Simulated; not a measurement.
# HfZr2Te6: stable or not

It was reached by relaxing an invented guess, and it needn't be the stable form of this composition.

Method: DFT PBE, scalar-relativistic, plane waves, PAW. The final run on the 9-atom cell used 420 eV, a Γ-centred 6×6×6 mesh, 0.10 eV smearing and no spin polarisation.

Space group P-31m (No. 162). a = 6.894 Å, b = 6.894 Å, c = 7.113 Å, α = 90.00°, β = 90.00°, γ = 120.00°
```json
{"atom": "Zr", "site": "2c", "symmetry": "3.2", "x": "0.3333", "y": "0.6667", "z": "0.0000"}
{"atom": "Hf", "site": "1a", "symmetry": "-3.m", "x": "0.0000", "y": "0.0000", "z": "0.0000"}
{"atom": "Te", "site": "6k", "symmetry": "..m", "x": "0.6687", "y": "0.0000", "z": "0.7490"}
```

Energies over the elements count from the elements' standard structures at the same level, with no fitted energy shifts.

Question: These tests were run: energy against the elements; random kick, then relaxation without symmetry; phonons at Γ. What do they show?

Answer:

| test | result |
| --- | --- |
| energy against the elements | −0.87 eV/atom |
| random kick, then relaxation without symmetry | returns |
| phonons at Γ | lowest optical mode 59 cm⁻¹ |

It fails none of these tests. Whether a mixture of other phases lies lower isn't tested here. Phonons away from Γ weren't computed.

Weakly bound directions are ill-defined at this level, which has no dispersion term. Spin–orbit coupling, which can matter for Hf and Te, is left out. The reference form of Te is held partly by dispersion forces, which this level lacks. The kick test ran on a coarse mesh. The run for the phonons used a 6×6×6 k mesh and Fermi–Dirac smearing of 0.15 eV.

Wall-clock times, where recorded: PBE single point (2 runs, 9 atoms), 3.6 to 15 s each; PBE cell relaxation (9 atoms), 29 s; PBE phonon run, 39 min. They ran on 4 threads of Arm Neoverse V1. Launch command: `dft run input.yaml --threads 4 --pin off --max-ram 8192MiB --backend cpu --events-out ev --progress --plain --runs-dir out`. Each time covers all that its run computed. The hosts were shared, and the program was a development build.
